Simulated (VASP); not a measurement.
# InAs (Imm2) in VASP: band structure with LDA

Aim: the band structure of InAs with LDA.

Everything below comes from runs of VASP 6.6.1. Logs are shortened: lines on timing, memory, paths and dates and some standing lists are left out, and cuts for length are marked.

## 1. The crystal as given

The structure is orthorhombic, space group Imm2 (No. 44). Conventional cell: a = 4.259 Å, b = 4.274 Å, c = 6.022 Å, α = 90.00°, β = 90.00°, γ = 90.00°. Around In (site symmetry mm2) lie 4 As at 2.61 Å. As (site symmetry mm2) has 4 In at 2.61 Å as nearest neighbours.

The cell was built by a generator and isn't the measured one.

## 2. Band structure, LDA

INCAR

```
SYSTEM = InAs
PREC = Accurate ; ENCUT = 520
EDIFF = 1E-6 ; ISMEAR = 0
SIGMA = 0.02 ; LREAL = .False.
LASPH = .True. ; NELM = 100
ALGO = Normal ; ISIF = 2
LWAVE = .False. ; LCHARG = .False.
NBANDS = 26
```

KPOINTS

```
Automatic mesh
0
Gamma
  7 5 7
  0 0 0
```

POSCAR

```
InAs                                    
1.0
    4.2585430590      0.0000000000      0.0000000000
    0.0000000000      6.0224893500      0.0000000000
    0.0000000000      0.0000000000      4.2738783252
  In              As            
     2     2
Direct
     0.0000000000000000    0.0003682470326809    0.0000000000000000
     0.5000000000000000    0.5003682470326809    0.5000000000000000
     0.0000000000000000    0.2496317529673192    0.5000000000000000
     0.5000000000000000    0.7496317529673191    0.0000000000000000
```

KPOINTS_OPT

```
path GXSYGZURTZ,YT,UX,SR
10
line-mode
reciprocal
 0.0000000000  0.0000000000  0.0000000000  G
-0.5000000000  0.0000000000  0.0000000000  X

-0.5000000000  0.0000000000  0.0000000000  X
-0.5000000000  0.0000000000 -0.5000000000  S

-0.5000000000  0.0000000000 -0.5000000000  S
 0.0000000000  0.0000000000 -0.5000000000  Y

 0.0000000000  0.0000000000 -0.5000000000  Y
 0.0000000000  0.0000000000  0.0000000000  G

 0.0000000000  0.0000000000  0.0000000000  G
 0.0000000000 -0.5000000000  0.0000000000  Z

 0.0000000000 -0.5000000000  0.0000000000  Z
-0.5000000000 -0.5000000000  0.0000000000  U

-0.5000000000 -0.5000000000  0.0000000000  U
-0.5000000000 -0.5000000000 -0.5000000000  R

-0.5000000000 -0.5000000000 -0.5000000000  R
 0.0000000000 -0.5000000000 -0.5000000000  T

 0.0000000000 -0.5000000000 -0.5000000000  T
 0.0000000000 -0.5000000000  0.0000000000  Z

 0.0000000000  0.0000000000 -0.5000000000  Y
 0.0000000000 -0.5000000000 -0.5000000000  T

-0.5000000000 -0.5000000000  0.0000000000  U
-0.5000000000  0.0000000000  0.0000000000  X

-0.5000000000  0.0000000000 -0.5000000000  S
-0.5000000000 -0.5000000000 -0.5000000000  R
```

Potentials or basis: VASP PAW LDA potentials, release 64 (In_d, As).

Launch:

```bash
cat potpaw_LDA.64/In_d/POTCAR potpaw_LDA.64/As/POTCAR > POTCAR
mpirun -np 1 vasp_std > vasp.out
```

OUTCAR:

```text
SYSTEM = InAs
   PREC = Accurate
   ENCUT = 520
   EDIFF = 1E-6
   ISMEAR = 0
   LREAL = .False.
   LASPH = .True.
   NELM = 100
   ISIF = 2

 ion  position               nearest neighbor table
   1  0.000  0.000  0.000-   4 2.61   4 2.61   3 2.61   3 2.61
   2  0.500  0.500  0.500-   3 2.61   3 2.61   4 2.61   4 2.61
   3  0.000  0.250  0.500-   2 2.61   2 2.61   1 2.61   1 2.61
   4  0.500  0.750  0.000-   1 2.61   1 2.61   2 2.61   2 2.61

  LATTYP: Found a simple orthorhombic cell.
 ALAT       =     4.2585430590
 B/A-ratio  =     1.0036010593
 C/A-ratio  =     1.4142135624

  Lattice vectors:

 A1 = (  -4.2585430590,   0.0000000000,   0.0000000000)
 A2 = (   0.0000000000,   0.0000000000,   4.2738783252)
 A3 = (   0.0000000000,   6.0224893500,   0.0000000000)

Analysis of symmetry for initial positions (statically):
=====================================================================
 Subroutine PRICEL returns following result:

  LATTYP: Found a body centered orthorhombic cell.
 ALAT       =     4.2585430590
 B/A-ratio  =     1.0036010593
 C/A-ratio  =     1.4142135624

  Lattice vectors:

 A1 = (   2.1292715295,   3.0112446750,   2.1369391626)
 A2 = (  -2.1292715295,   3.0112446750,  -2.1369391626)
 A3 = (  -2.1292715295,  -3.0112446750,   2.1369391626)

   2 primitive cells build up your supercell.

 Routine SETGRP: Setting up the symmetry group for a
 simple orthorhombic supercell.

 Subroutine GETGRP returns: Found  4 space group operations
 (whereof  4 operations were pure point group operations)
 out of a pool of  8 trial point group operations.

The static configuration has the point symmetry C_2v.

Analysis of symmetry for dynamics (positions and initial velocities):
=====================================================================
 Subroutine PRICEL returns following result:

  LATTYP: Found a body centered orthorhombic cell.
 ALAT       =     4.2585430590
 B/A-ratio  =     1.0036010593
 C/A-ratio  =     1.4142135624

  Lattice vectors:

 A1 = (   2.1292715295,   3.0112446750,   2.1369391626)
 A2 = (  -2.1292715295,   3.0112446750,  -2.1369391626)
 A3 = (  -2.1292715295,  -3.0112446750,   2.1369391626)

   2 primitive cells build up your supercell.

 Routine SETGRP: Setting up the symmetry group for a
 simple orthorhombic supercell.

 Subroutine GETGRP returns: Found  4 space group operations
 (whereof  4 operations were pure point group operations)
 out of a pool of  8 trial point group operations.

The dynamic configuration has the point symmetry C_2v.

 Subroutine INISYM returns: Found  4 space group operations
 (whereof  4 operations are pure point group operations),
 and found     2 'primitive' translations

----------------------------------------------------------------------------------------

                                     Primitive cell

  volume of cell :      54.8061

  direct lattice vectors                    reciprocal lattice vectors
     2.129271530  3.011244675  2.136939163    -0.000000000  0.166044295  0.233979520
    -2.129271529  3.011244675 -2.136939163    -0.234822094  0.166044295  0.000000000
    -2.129271529 -3.011244675  2.136939163    -0.234822094  0.000000000  0.233979520

  length of vectors
     4.262382048  4.262382048  4.262382048     0.286909609  0.287597156  0.331493336

  position of ions in fractional coordinates (direct lattice)
     0.000368247  0.000368247  0.000000000
     0.749631753  0.249631753  0.500000000

  ion indices of the primitive-cell ions
   primitive index   ion index
                 1           1
                 2           3

----------------------------------------------------------------------------------------

 KPOINTS: Automatic mesh

Automatic generation of k-mesh.
 Grid dimensions read from file:
 generate k-points for:    7    5    7

 Generating k-lattice:

  Cartesian coordinates                     Fractional coordinates (reciprocal lattice)
     0.033546013  0.000000000  0.000000000     0.142857143  0.000000000  0.000000000
     0.000000000  0.033208859  0.000000000     0.000000000  0.200000000  0.000000000
     0.000000000  0.000000000  0.033425646     0.000000000  0.000000000  0.142857143

  Length of vectors
     0.033546013  0.033208859  0.033425646

  Shift w.r.t. Gamma in fractional coordinates (k-lattice)
     0.000000000  0.000000000  0.000000000

 Subroutine IBZKPT returns following result:
 ===========================================

 Found     48 irreducible k-points:

 Following reciprocal coordinates:
            Coordinates               Weight
  0.000000  0.000000  0.000000      1.000000
  0.142857  0.000000  0.000000      2.000000
  0.285714  0.000000  0.000000      2.000000
  0.428571  0.000000  0.000000      2.000000
  0.000000  0.200000  0.000000      2.000000
  0.142857  0.200000  0.000000      4.000000
[... 16 lines left out ...]
  0.285714  0.400000  0.142857      8.000000
  0.428571  0.400000  0.142857      8.000000
 [... further k-points ...]
   k-points           NKPTS =     48   k-points in BZ     NKDIM =     48   number of bands    NBANDS=     26
   number of dos      NEDOS =    301   number of ions     NIONS =      4
   total plane-waves  NPLWV =  49152
   dimension x,y,z NGX =    32 NGY =   48 NGZ =   32
   dimension x,y,z NGXF=    64 NGYF=   96 NGZF=   64
   ions per type =               2   2
   NGX,Y,Z   is equivalent  to a cutoff of  12.49, 13.25, 12.45 a.u.
   NGXF,Y,Z  is equivalent  to a cutoff of  24.98, 26.50, 24.89 a.u.
 SYSTEM =  InAs
   PREC   = accura    normal or accurate (medium, high low for compatibility)
   ISTART =      0    job   : 0-new  1-cont  2-samecut
   ICHARG =      2    charge: 1-file 2-atom 10-const
   ISPIN  =      1    spin polarized calculation?
   LNONCOLLINEAR =      F non collinear calculations
   LSORBIT =      F    spin-orbit coupling
   LASPH  =      T    aspherical Exc in radial PAW
   ENCUT  =  520.0 eV  38.22 Ry    6.18 a.u.   7.92 11.20  7.95*2*pi/ulx,y,z
   NELM   =    100;   NELMIN=  2; NELMDL= -5     # of ELM steps
   EDIFF  = 0.1E-05   stopping-criterion for ELM
   LREAL  =      F    real-space projection
   EDIFFG = 0.1E-04   stopping-criterion for IOM
   NSW    =      0    number of steps for IOM
   IBRION =     -1    ionic relax: 0-MD 1-quasi-New 2-CG
   NFREE  =      0    steps in history (QN), initial steepest desc. (CG)
   ISIF   =      2    stress and relaxation
   ISYM   =      2    0-nonsym 1-usesym 2-fastsym
   POTIM  = 0.5000    time-step for ionic-motion
   TEBEG  =    0.0;   TEEND  =   0.0 temperature during run
   PSTRESS=    0.0 pullay stress
   NELECT =      36.0000    total number of electrons
   NUPDOWN=      -1.0000    fix difference up-down
   EMIN   =  10.00;   EMAX   =-10.00  energy-range for DOS
   EFERMI =   0.00;   METHOD = LEGACY
   ISMEAR =     0;   SIGMA  =   0.02  broadening in eV -4-tet -1-fermi 0-gaus
   EFERMI_NEDOS =   21; number of points for ismear=-14 and -15
   IALGO  =     38    algorithm
   IMIX   =      4    mixing-type and parameters
     AMIX     =   0.40;   BMIX     =  1.00
     AMIX_MAG =   1.60;   BMIX_MAG =  1.00
  volume/ion in A,a.u.               =      27.40       184.93
  Fermi-wavevector in a.u.,A,eV,Ry     =   1.129508  2.134460 17.358149  1.275788
  Thomas-Fermi vector in A             =   2.266201
   LORBIT       =      0    0 simple, 1 ext, 2 COOP (PROOUT), +10 PAW based schemes
   GGA     = CA    functional components
   LHFCALC =     F    Hartree Fock is set to
   AEXX    =    0.0000 exact exchange contribution
   IVDW    =     0    specifies the selected vdW correction
   LEPSILON=     F    determine dielectric tensor
   LRPA    =     F    only Hartree local field effects (RPA)
 non-spin polarized calculation
 Gauss-broadening in eV      SIGMA  =   0.02
  energy-cutoff  :      520.00
  volume of cell :      109.61
 maximum number of plane-waves:      2967
 NGX is ok and might be reduce to    32
   NGX = 15   NGY = 23   NGZ = 15

 number of electron      36.0000018 magnetization

 Free energy of the ion-electron system (eV)
  ---------------------------------------------------
  ext. energy  EPLUGINS =         0.00000000
  ---------------------------------------------------
  free energy    TOTEN  =       -18.05354273 eV

  energy without entropy =      -18.05344196  energy(sigma->0) =      -18.05349235

 E-fermi :   4.4349     XC(G=0):  -9.4491

 val. band max:        4.4312848009   @ k =   0.0000   0.0000   0.0000
 cond. band min:       4.4369185358   @ k =   0.0000   0.0000   0.0000
 fundamental gap:      0.0056337348
 Fermi energy:         4.4348838614

 k-point     1 :       0.0000    0.0000    0.0000
  band No.  band energies     occupation
      1     -10.1426      2.00000
      2      -9.9490      2.00000
      3      -9.9489      2.00000
      4      -9.9482      2.00000
      5      -9.8640      2.00000
      6      -9.8630      2.00000
[... 18 lines left out ...]
     25      11.7383      0.00000
     26      13.5082      0.00000

 k-point     2 :       0.1429    0.0000    0.0000
  band No.  band energies     occupation
      1     -10.1345      2.00000
      2      -9.9693      2.00000
      3      -9.9444      2.00000
      4      -9.9406      2.00000
      5      -9.8750      2.00000
      6      -9.8670      2.00000
[... 18 lines left out ...]
     25      12.4214      0.00000
     26      12.5485      0.00000

 k-point     3 :       0.2857    0.0000    0.0000
  band No.  band energies     occupation
      1     -10.1160      2.00000
      2     -10.0154      2.00000
      3      -9.9321      2.00000
      4      -9.9253      2.00000
      5      -9.8926      2.00000
      6      -9.8785      2.00000
[... 572 lines left out ...]
 k-point    23 :       0.2857    0.4000    0.1429
  band No.  band energies     occupation
      1     -10.0858      2.00000
      2     -10.0591      2.00000
      3      -9.9171      2.00000
      4      -9.9153      2.00000
      5      -9.9097      2.00000
      6      -9.9001      2.00000
[... 18 lines left out ...]
     25       9.9716      0.00000
     26      10.7076      0.00000

 k-point    24 :       0.4286    0.4000    0.1429
  band No.  band energies     occupation
      1     -10.0903      2.00000
      2     -10.0821      2.00000
      3      -9.9133      2.00000
      4      -9.9103      2.00000
      5      -9.9080      2.00000
      6      -9.9044      2.00000
[... 18 lines left out ...]
     25      10.9176      0.00000
     26      11.3649      0.00000

 [... further k-points ...]

------------------------ aborting loop because EDIFF is reached ----------------------------------------

  FORCE on cell =-STRESS in cart. coord.  units (eV):
  Direction    XX          YY          ZZ          XY          YZ          ZX
  --------------------------------------------------------------------------------------
  -------------------------------------------------------------------------------------
  Total        0.1160952      0.0287780     -0.0376308      0.0000000      0.0000000      0.0000000
  in kB        1.6969370      0.4206414     -0.5500410      0.0000000      0.0000000      0.0000000
  external PRESSURE =       0.5225125 kB  Pullay stress =       0.0000000 kB

 VOLUME and BASIS-vectors are now :
 -----------------------------------------------------------------------------
  energy-cutoff  :      520.00
  volume of cell :      109.61
      direct lattice vectors                 reciprocal lattice vectors
     4.258543059  0.000000000  0.000000000     0.234822094  0.000000000  0.000000000
     0.000000000  6.022489350  0.000000000     0.000000000  0.166044295  0.000000000
     0.000000000  0.000000000  4.273878325     0.000000000  0.000000000  0.233979520

 POSITION                                       TOTAL-FORCE (eV/Angst)
 -----------------------------------------------------------------------------------
      0.00000      0.00222      0.00000         0.000000     -0.001430      0.000000
      2.12927      3.01346      2.13694        -0.000000     -0.001430      0.000000
      0.00000      1.50340      2.13694         0.000000      0.001430     -0.000000
      2.12927      4.51465      0.00000         0.000000      0.001430     -0.000000
 -----------------------------------------------------------------------------------
    total drift:                                0.000000      0.000019      0.000000

  FREE ENERGIE OF THE ION-ELECTRON SYSTEM (eV)
  ---------------------------------------------------
  free  energy   TOTEN  =       -18.0535427310 eV

  energy  without entropy=      -18.0534419632  energy(sigma->0) =      -18.05349235
```

Run time: 3.7 min. Hardware: 1 thread of AMD EPYC 7R13 (Zen 3), shared host; peak memory 0.29 GiB.

What came out:

```
Free energy             : -18.0535 eV
Pressure                : 0.1 GPa
Band gap along the path : none (metal or under the smearing width)
```

Stress tensor (GPa, compression positive):
```
 0.17  0.00  0.00
 0.00  0.04  0.00
 0.00  0.00 -0.06
```

Levels at the corners of the path, in eV from the Fermi level:
| point | band 15 | band 16 | band 17 | band 18 | band 19 | band 20 | band 21 | band 22 |
| --- | --- | --- | --- | --- | --- | --- | --- | --- |
| Γ | -2.37 | -0.36 | -0.02 | 0.00 | 0.00 | 1.39 | 1.94 | 3.80 |
| X | -2.90 | -2.90 | -1.10 | -1.10 | 2.47 | 2.47 | 4.88 | 4.88 |
| X | -2.90 | -2.90 | -1.10 | -1.10 | 2.47 | 2.47 | 4.88 | 4.88 |
| S | -2.38 | -2.38 | -2.38 | -2.38 | 1.40 | 1.40 | 1.95 | 1.95 |
| S | -2.38 | -2.38 | -2.38 | -2.38 | 1.40 | 1.40 | 1.95 | 1.95 |
| Y | -2.91 | -2.91 | -1.07 | -1.07 | 2.51 | 2.51 | 4.90 | 4.90 |
| Y | -2.91 | -2.91 | -1.07 | -1.07 | 2.51 | 2.51 | 4.90 | 4.90 |
| Γ | -2.37 | -0.36 | -0.02 | 0.00 | 0.00 | 1.39 | 1.94 | 3.80 |
| Γ | -2.37 | -0.36 | -0.02 | 0.00 | 0.00 | 1.39 | 1.94 | 3.80 |
| Z | -1.49 | -1.49 | -1.46 | -1.46 | 2.13 | 2.13 | 2.68 | 2.68 |
| Z | -1.49 | -1.49 | -1.46 | -1.46 | 2.13 | 2.13 | 2.68 | 2.68 |
| U | -1.04 | -1.04 | -1.02 | -1.02 | 0.80 | 0.80 | 4.59 | 4.59 |
| U | -1.04 | -1.04 | -1.02 | -1.02 | 0.80 | 0.80 | 4.59 | 4.59 |
| R | -3.03 | -3.03 | -2.96 | -2.96 | 4.17 | 4.17 | 4.21 | 4.21 |
| R | -3.03 | -3.03 | -2.96 | -2.96 | 4.17 | 4.17 | 4.21 | 4.21 |
| T | -1.02 | -1.02 | -1.01 | -1.01 | 0.83 | 0.83 | 4.61 | 4.61 |
| T | -1.02 | -1.02 | -1.01 | -1.01 | 0.83 | 0.83 | 4.61 | 4.61 |
| Z | -1.49 | -1.49 | -1.46 | -1.46 | 2.13 | 2.13 | 2.68 | 2.68 |
| Y | -2.91 | -2.91 | -1.07 | -1.07 | 2.51 | 2.51 | 4.90 | 4.90 |
| T | -1.02 | -1.02 | -1.01 | -1.01 | 0.83 | 0.83 | 4.61 | 4.61 |
| U | -1.04 | -1.04 | -1.02 | -1.02 | 0.80 | 0.80 | 4.59 | 4.59 |
| X | -2.90 | -2.90 | -1.10 | -1.10 | 2.47 | 2.47 | 4.88 | 4.88 |
| S | -2.38 | -2.38 | -2.38 | -2.38 | 1.40 | 1.40 | 1.95 | 1.95 |
| R | -3.03 | -3.03 | -2.96 | -2.96 | 4.17 | 4.17 | 4.21 | 4.21 |

Caveat: spin-orbit coupling is left out, which moves the levels of the heavy elements.
